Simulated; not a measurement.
## Energy ranking of TiPb₃O structures

Theory: DFT PBE, scalar-relativistic, plane waves, PAW. Settings: cutoff 420 eV, Γ-centred meshes spaced at most about 0.3 Å⁻¹, and about 0.25 Å⁻¹ or finer for metals (2π included), Gaussian smearing. Spin is collinear.

Formation energies are uncorrected and refer to the elements' standard structures at the same level (O₂ as a molecule).

Temperature and zero-point effects are left out. The comparison covers the computed candidates alone. Spin–orbit coupling, which can matter for Pb, is left out. The magnetic state reached may not be the lowest.

Invented guesses were relaxed alike, and ends that match in structure, energy and magnetic state were merged. ΔE counts from the first row. Coordination counts Pb or Ti atoms around O (for each partner element, those within 1.25 times its shortest distance or 1.15 times the sum of covalent radii, where it is the nearest in units of that sum or under 1.3; the shortest distance is added where it is long for a bond). The ends were matched against large subsets of the Crystallography Open Database and the Materials Project, so a missing match doesn't prove that a structure is unreported.

```csv
#,reached from,type and space group,atoms,Å³/atom,coordination,ΔE (meV/atom),gap on mesh (eV),moments,in databases
1,ZrBRh3 type (Pm-3m),"antiperovskite, Pm-3m (No. 221)",5,24.0,O 6,0,0.00,"parallel, 1.2 μB",no match
2,CaTiO3 type (Cmmm),Cmmm (No. 65),5,30.7,O 2 from 3.1 Å,568,0.00,"parallel, 0.9 μB",no match
3,KIO3 type (Pm-3m),"antiperovskite, Pm-3m (No. 221)",5,31.5,O 12 from 3.8 Å,594,0.00,"parallel, 1.2 μB",no match
```

The lowest: Space group Pm-3m (No. 221), cubic, a = 4.934 Å. Ti has 12 Pb at 3.49 Å; Pb has 2 O at 2.47 Å, 4 Ti at 3.49 Å and 8 Pb at 3.49 Å; O is surrounded by 6 Pb at 2.47 Å. Its energy over the elements is +0.04 eV/atom. It can't be a ground state, since the elements alone are lower. An observed structure of this formula, if there is one, may be missing.

Space group Pm-3m (No. 221). a = 4.934 Å, b = 4.934 Å, c = 4.934 Å, α = 90.00°, β = 90.00°, γ = 90.00°
| atom | site | symmetry | x | y | z |
| --- | --- | --- | --- | --- | --- |
| Ti | 1a | m-3m | 0.0000 | 0.0000 | 0.0000 |
| Pb | 3c | 4/mm.m | 0.0000 | 0.5000 | 0.5000 |
| O | 1b | m-3m | 0.5000 | 0.5000 | 0.5000 |

The second: Space group Cmmm (No. 65), orthorhombic, a = 6.151 Å, b = 9.137 Å, c = 5.462 Å. Around Ti lie 6 Pb at 2.73–2.75 Å; Pb on a site of symmetry mmm is surrounded by 2 Ti at 2.73 Å and 2 O at 3.08 Å; Pb on a site of symmetry 2/m has 2 Ti at 2.75 Å and 2 Pb at 3.08 Å; around O lie 2 Pb at 3.08 Å (long contacts). Counting Pb or Ti atoms around O, the first has O 6 and the second has O 2 from 3.1 Å. Cells relaxed within their symmetry can be saddle points. Some structure types and database cells were kept out of the candidates from the start, so a known form may be missing.
